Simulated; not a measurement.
Level of theory: DFT PBE, scalar-relativistic, plane waves, PAW. All cells share a 420 eV cutoff and Γ-centred k meshes spaced at most about 0.3 Å⁻¹ (about 0.25 or finer for metals, 2π included). No spin polarisation.

The zero of energy is the elements' standard structures at the same level; no fitted shifts are applied. The references include black phosphorus.

All energies are static (0 K, no zero-point motion). The comparison covers the computed candidates alone. An odd number of electrons in the primitive cell allows no gap without spin; a larger cell or a magnetic state could open one. The reference form of P is held partly by dispersion forces, which this level lacks.

A search for Al2P3 gave 13 distinct relaxed structures. Coordination counts P atoms around Al (those within 1.25 times the shortest such distance or 1.15 times the sum of covalent radii, 1.27 where that leaves under three; a slash parts the counts of unlike sites). Cells relaxed within their symmetry can be saddle points.

Task: What is the best candidate for Al2P3?

Result: The one with space group C2/m (No. 12), reached from: a relaxed cell, shaken at random and relaxed again. It has a = 6.758 Å, b = 3.437 Å, c = 7.444 Å, β = 104.0°, 16.8 Å³/atom, no gap on the mesh. Al has 3 P at 2.42–2.49 Å and 3 P at 2.64–2.66 Å; P on a site of symmetry 2/m is surrounded by 4 Al at 2.49 Å and 2 Al at 2.66 Å; P on a site of symmetry m has 2 P at 2.32 Å, 1 Al at 2.42 Å and 2 Al at 2.64 Å. Its energy over the elements is −0.21 eV/atom. It lies below the elements, which doesn't yet make it stable against other compounds or structures. An observed structure of this formula, if there is one, may be missing.

```xyz
5
Lattice="3.3792 -1.7187 0.0000 3.3792 1.7187 0.0000 -1.7994 0.0000 7.2236" Properties=species:S:1:pos:R:3 pbc="T T T"
Al    2.2562    0.0000    1.4089
Al    2.7029    0.0000    5.8147
P     0.0000    0.0000    0.0000
P     0.7389    0.0000    4.3924
P     4.2201    0.0000    2.8312
```

Task: How much higher is the P1 structure with 18.0 Å³/atom and coordination Al 4/5/6 (reached from: a relaxed cell, shaken at random and relaxed again)?

Result: 20 meV/atom. It has no gap on its mesh. It holds P–P chains (shortest 2.25 Å).

Task: How much higher is the P-3m1 structure with 16.3 Å³/atom and coordination Al 6 (reached from: Mg3Sb2 type (P-3m1))?

Result: 154 meV/atom. It has no gap on its mesh.
